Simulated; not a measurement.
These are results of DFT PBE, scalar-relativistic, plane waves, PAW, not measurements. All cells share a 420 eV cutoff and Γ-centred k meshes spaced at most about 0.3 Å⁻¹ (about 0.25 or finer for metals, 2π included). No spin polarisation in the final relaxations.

Temperature and zero-point effects are left out.

Compare these two cells of KHf2O2, each relaxed at this level.

A.

```cif
data_structure
_symmetry_space_group_name_H-M 'I4/mmm'
_symmetry_Int_Tables_number 139
_cell_length_a 3.0272
_cell_length_b 3.0272
_cell_length_c 18.8704
_cell_angle_alpha 90.000
_cell_angle_beta 90.000
_cell_angle_gamma 90.000
_cell_volume 172.93
loop_
_atom_site_label
_atom_site_type_symbol
_atom_site_symmetry_multiplicity
_atom_site_Wyckoff_symbol
_atom_site_fract_x
_atom_site_fract_y
_atom_site_fract_z
_atom_site_occupancy
K1 K 2 a 0.00000 0.00000 0.00000 1
Hf1 Hf 4 e 0.00000 0.00000 0.31569 1
O1 O 4 e 0.00000 0.00000 0.14649 1
```

B.

```cif
data_structure
_symmetry_space_group_name_H-M 'I4/mmm'
_symmetry_Int_Tables_number 139
_cell_length_a 4.1711
_cell_length_b 4.1711
_cell_length_c 9.7142
_cell_angle_alpha 90.000
_cell_angle_beta 90.000
_cell_angle_gamma 90.000
_cell_volume 169.01
loop_
_atom_site_label
_atom_site_type_symbol
_atom_site_symmetry_multiplicity
_atom_site_Wyckoff_symbol
_atom_site_fract_x
_atom_site_fract_y
_atom_site_fract_z
_atom_site_occupancy
K1 K 2 a 0.00000 0.00000 0.00000 1
Hf1 Hf 4 e 0.50000 0.50000 0.16291 1
O1 O 4 d 0.00000 0.50000 0.25000 1
```

Task: Which is lower in energy, and by how much?

Result: A is lower, by 0.38 eV/atom. A has space group I4/mmm (No. 139), 17.3 Å³/atom and no gap on its mesh; B has space group I4/mmm (No. 139), 16.9 Å³/atom and no gap. Counting O atoms around Hf and K (those within 1.25 times the shortest such distance or 1.15 times the sum of covalent radii, 1.27 where that leaves under three; the shortest distance is added where it exceeds 1.18 times the sum of covalent radii), A has K 2, Hf 4 and B has K 8 from 3.2 Å, Hf 4. In A, around K lie 2 O at 2.76 Å, 4 K at 3.03 Å, 8 Hf at 4.08 Å and 8 O at 4.10 Å; Hf has 4 O at 2.26 Å, 4 Hf at 3.03 Å, 1 O at 3.19 Å, 4 Hf at 3.28 Å and 4 K at 4.08 Å; O is surrounded by 4 Hf at 2.26 Å and 1 K at 2.76 Å. In B, K has 8 O at 3.20 Å and 10 Hf at 3.27–3.35 Å; around Hf lie 4 O at 2.25 Å, 1 Hf at 3.17 Å and 5 K at 3.27–3.35 Å; O has 4 Hf at 2.25 Å, 4 O at 2.95 Å and 4 K at 3.20 Å. Both come from invented guesses.

Spin–orbit coupling, which can matter for Hf, is left out. In I4/mmm at 17.3 Å³/atom, I4/mmm at 16.9 Å³/atom an odd number of electrons in the primitive cell allows no gap without spin; a larger cell or a magnetic state could open one. A magnetic state wasn't ruled out in cells without spin, among them I4/mmm at 16.9 Å³/atom. Cells relaxed within their symmetry can be saddle points.

Timing: of two of the runs behind this (PBE cell relaxation; inputs of 5 atoms), the shorter took 3.8 min of wall time and the longer 22 min, on one thread of Arm Neoverse V1. Launch command: `dft run input.yaml --threads 1 --pin off --max-ram 2560MiB --backend cpu --events-out ev --progress --plain --runs-dir out`. The hosts were shared with other jobs. The program was a development build.
